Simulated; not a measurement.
Structure: a 12-atom cell of Sn3GeO8 built on tetragonal HfO2 (relaxed group Pmm2) (no longer in that coordination), at its r2SCAN minimum. It is orthorhombic, Pmm2 (No. 25); conventional cell a = 3.736 Å, b = 6.474 Å, c = 5.616 Å, 11.32 Å³ an atom. Sn is surrounded by 6 O at 1.93–2.35 Å; Ge is surrounded by 6 O at 1.79–2.20 Å; O is surrounded by 2 Sn at 1.93 Å; O is surrounded by 1 Ge at 1.79 Å and 1 Sn at 1.97 Å; O is surrounded by 3 Sn at 2.04–2.40 Å and 1 Ge at 2.20 Å; O is surrounded by 2 Ge at 1.98 Å and 2 Sn at 2.35 Å; Sn is surrounded by 6 O at 1.97–2.40 Å; O is surrounded by 2 Sn at 2.00 Å (further sites aren't listed).

The questions ask for values computed with a plane-wave code on this geometry. Values at 0 K without nuclear motion; no magnetic order is allowed, and the phase may be a hypothetical one.

Question: Is there a gap with r2SCAN, and of what kind?

Answer: The r2SCAN gap is indirect, 1.50 eV (Z–U (0.31 of the way from Z) to Γ), below the direct gap of 1.59 eV at Γ.

Question: Estimate the gap with PBE on 8×4×4.

Answer: PBE gives an indirect gap of 0.96 eV, from Z–U (0.30 of the way from Z) to Γ; the least direct gap is 1.04 eV at Γ. The gap differs by -0.54 eV from r2SCAN's.

Question: Estimate the gap with PBE+SOC on 8×4×4.

Answer: With PBE+SOC the valence top lies at Z–U (0.31 of the way from Z) and the conduction bottom at Γ, 0.96 eV higher; the smallest vertical gap, at Γ, is 1.05 eV. Spin-orbit coupling itself accounts for +0.004 eV. The gap differs by -0.54 eV from r2SCAN's.

Question: What are ε∞ and the Born charges with r2SCAN?

Answer: ε∞: 4.53, 4.74 and 4.36 along x, y and z. Born charges, averaged over directions: Sn +4.19 to +4.33, Ge +4.29, O -2.30 to -1.83 e. The program notes that the ground state's band table doesn't vouch for all the bands that the response reads.

Question: Relaxed again with PBEsol, is the cell stable at the zone centre, and where do its optical modes lie?

Answer: The zone-centre optical frequencies run from 82 to 759 cm⁻¹, none imaginary (the rest of the zone wasn't tested). With the long-range field the highest mode reaches 782 cm⁻¹. The program warns that the force constants, and all that is formed from them, aren't settled on this k mesh.

Only the levels marked +SOC include spin-orbit coupling.

Where an edge lies off the special points, it is a point of the mesh or the k point where a search put PBE's edge or least direct gap, reused for the other functionals, whose own edges may lie a little apart; PBE's own value is read along its path and can be a few hundredths of an eV high.

Run but not listed, since they were read on a mesh alone, on too coarse a mesh, or into states of the vacuum: HSE06, PBE0.

Timing: 8 timed runs behind this needed 8.5 s to 1.7 min of wall time each (median 55 s), on one NVIDIA H100 GPU, with 2 threads of AMD EPYC 7R13 (Zen 3). Of these: r2SCAN single point (12 atoms), 8.5 s; PBE band structure (12 atoms), 9.1 s; r2SCAN relaxation (12 atoms), 48 s; PBE relaxation (12 atoms), 62 s; PBEsol relaxation (12 atoms), 67 s; PBEsol phonon run, 1.7 min. Each time covers all that its run computed. The hosts were shared, and the program was a development build.
